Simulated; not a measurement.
# BaAl₂Te₄ — coordination and Al-27 quadrupole coupling

Cell: a structure deposited in the COD, its atoms then relaxed with PBE in this cell.

```yaml
crystal:
  lattice:
    - [8.51600, 0.00000, 0.00000]
    - [0.00000, 8.51600, 0.00000]
    - [0.00000, 0.00000, 6.71300]
  atoms:
    - { symbol: Ba, position: [0.00000, 0.00000, 0.00000] }
    - { symbol: Ba, position: [0.50000, 0.50000, 0.00000] }
    - { symbol: Al, position: [0.50000, 0.00000, 0.00000] }
    - { symbol: Al, position: [0.00000, 0.50000, 0.00000] }
    - { symbol: Al, position: [0.50000, 0.00000, 0.50000] }
    - { symbol: Al, position: [0.00000, 0.50000, 0.50000] }
    - { symbol: Te, position: [0.66998, 0.83002, 0.74851] }
    - { symbol: Te, position: [0.16998, 0.66998, 0.74851] }
    - { symbol: Te, position: [0.33002, 0.16998, 0.74851] }
    - { symbol: Te, position: [0.83002, 0.33002, 0.74851] }
    - { symbol: Te, position: [0.66998, 0.16998, 0.25149] }
    - { symbol: Te, position: [0.16998, 0.33002, 0.25149] }
    - { symbol: Te, position: [0.33002, 0.83002, 0.25149] }
    - { symbol: Te, position: [0.83002, 0.66998, 0.25149] }
```

Sites (sets of like atoms) are named by element and the number of their first atom in this list.

Computed with an electronic-structure code: DFT, PBE, plane waves and PAW, scalar-relativistic, 420 eV cutoff, Γ-centred 3×3×3 k-points, fixed occupations.

Q(Al-27) = 146.6 mb.

Q: Order the Al environments from the weakest to the strongest quadrupole coupling.
A. Al3: 4 Te at 2.65 Å
B. Al5: 4 Te at 2.64 Å

A: B (0.793 MHz, η = 0.00), A (0.913 MHz, η = 0.00).

An axis of threefold or higher order runs through Al5 and Al3, so V_zz lies along it and η is zero. Like point charges on the first shell alone (each adding as 1/d³) would give the same order.

Without spin–orbit coupling the gradients at and beside Te can be off by some per cent, at some sites by more. With a gap of 1.5 eV on this mesh, small gradients can still move by 0.1 × 10²¹ V/m² or more as the k-mesh gets denser.

Run time: the run behind this (14 atoms in its input) took 8.4 min on one thread of Arm Neoverse V1, with a peak memory of 1.3 GiB. Launch command: `dft run input.yaml --threads 1 --pin off --max-ram 3072MiB --backend cpu --events-out ev --progress --plain --runs-dir out`. The host was shared, and the program was a development build.
